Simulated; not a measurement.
**What a change of settings does: MgSe**

First run: DFT, PBE, all-electron LAPW, scalar-relativistic.

Command: `dft run input.yaml --threads 1 --pin off --max-ram 3072MiB --backend cpu --events-out ev --progress --plain --runs-dir out` It took 19 s on 1 thread of AMD EPYC 9R05 (Zen 5), on a shared host, peak memory 0.41 GiB.

```yaml
crystal:
  lattice:
    - [4.2553970103, 0.0, 0.0]
    - [-2.1276985052, 3.6852819141, 0.0]
    - [0.0, 0.0, 6.8654692919]
  atoms:
    - { symbol: Mg, position: [0.6666666667, 0.3333333333, 0.4981158764] }
    - { symbol: Mg, position: [0.3333333333, 0.6666666667, 0.9981158764] }
    - { symbol: Se, position: [0.6666666667, 0.3333333333, 0.8768841236] }
    - { symbol: Se, position: [0.3333333333, 0.6666666667, 0.3768841236] }
kpoints:
  mp_grid: { grid: [7, 7, 4] }
  band_path:
    path:
      - [0.0, 0.0, 0.0]
      - [0.5, 0.0, 0.0]
      - [0.3333333333, 0.3333333333, 0.0]
      - [0.0, 0.0, 0.0]
      - [0.0, 0.0, 0.5]
      - [0.5, 0.0, 0.5]
      - [0.3333333333, 0.3333333333, 0.5]
      - [0.0, 0.0, 0.5]
      - [0.5, 0.0, 0.5]
    npoints: 14
scf:
  occupations: { method: fermi_dirac, width: 0.02 }
hamiltonian:
  xc: pbe
  pseudopotentials: { kind: all_electron, lapw: { basis_error: 0.0005 } }
output:
  forces: true
  stress: true
  eigenvalues: true
  populations: true
```

The cell comes from a relaxation on PAW files under the same functional, begun from a database entry that needn't be the ground state.

It converges in 8 SCF iterations at a pressure of 0.04 GPa, largest force 0.002 eV/Å.

The input is then changed:

```diff
   occupations: { method: fermi_dirac, width: 0.02 }
+  algorithm: direct_min
+  n_extra_bands: 2
 hamiltonian:
```

Question: Predict the outcome of the changed run.

Answer: It converges in 7 SCF iterations at a pressure of 0.04 GPa, largest force 0.002 eV/Å, free energy 0.0 meV/atom against the first run's.
